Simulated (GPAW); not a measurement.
CuO: single point with PBE

Crystal: CuO.

```
Cu O
1.0
     3.17550    0.00000    0.00000
     0.00000    3.17550    0.00000
     0.00000    0.00000    4.64953
Cu O
2 2
Direct
  0.00000 0.00000 0.00000
  0.50000 0.50000 0.00000
  0.50000 0.00000 0.26700
  0.00000 0.50000 0.73300
```

The cell was built by a generator and needn't be a form met in nature.

| Quantity | Value |
| --- | --- |
| Program | GPAW 26.7.0 |
| Task | single point |
| Functional | PBE |
| Potentials or basis | GPAW PAW data sets (gpaw-data 1.2.1) |
| Cutoff | 800 eV |
| Basis | pw |
| k mesh | 8 × 8 × 6 |
| Occupations | fermi-dirac, width 0.05 eV |
| Spin | no spin polarisation |
| Maxiter | 150 |

- Pressure: 18.6 GPa
- Largest force: 0.664 eV/Å
- Band gap on the k mesh: none (metal or under the smearing width)

Forces on the atoms (eV/Å):
```
Cu   0.000  0.000  0.000
Cu   0.000  0.000  0.000
O    0.000  0.000 -0.664
O    0.000  0.000  0.664
```

Stress tensor (GPa, compression positive):
```
31.39  0.00  0.00
 0.00 31.39  0.00
 0.00  0.00 -6.93
```

Levels at points of the mesh, in eV from the Fermi level:
| k point | band 13 | band 14 | band 15 | band 16 | band 17 | band 18 | band 19 | band 20 | band 21 | band 22 |
| --- | --- | --- | --- | --- | --- | --- | --- | --- | --- | --- |
| (0.00, 0.00, 0.00) | -1.08 | -1.08 | -0.48 | -0.33 | 0.43 | 0.43 | 1.16 | 6.51 | 10.98 | 10.98 |
| (0.00, 0.00, 0.50) | -0.97 | -0.97 | -0.75 | -0.48 | 0.26 | 0.26 | 2.76 | 5.66 | 10.97 | 10.97 |
| (0.50, 0.00, 0.00) | -2.32 | -2.32 | -0.26 | -0.26 | 0.00 | 0.00 | 5.29 | 5.29 | 10.65 | 10.65 |
| (0.50, 0.00, 0.50) | -2.35 | -2.35 | 0.03 | 0.03 | 0.09 | 0.09 | 5.12 | 5.12 | 9.75 | 9.75 |
| (0.50, 0.50, 0.00) | -1.66 | -1.66 | -1.55 | -1.55 | -0.40 | -0.40 | 5.61 | 5.61 | 9.30 | 9.30 |
| (0.50, 0.50, 0.50) | -1.78 | -1.78 | -1.66 | -1.66 | -0.28 | -0.28 | 6.53 | 6.53 | 9.30 | 9.30 |

Run time: 110 s on 1 thread of Arm Neoverse V1, on a shared host, peak memory 0.25 GiB.

Caveat: with this Cu data set, volumes or pressures lay over 1.5 % or 2 GPa off other programs in two to four cells of ten; so large a pressure means that the cell lies far from this level's equilibrium, or that cutoff or potentials fall short; the run has no spin polarisation; semilocal functionals often make such compounds metallic where correlation or magnetic order opens a gap, which also shifts bond lengths. With open d or f shells a metallic result of PBE can be an artefact of self-interaction; +U or a hybrid may open a gap.
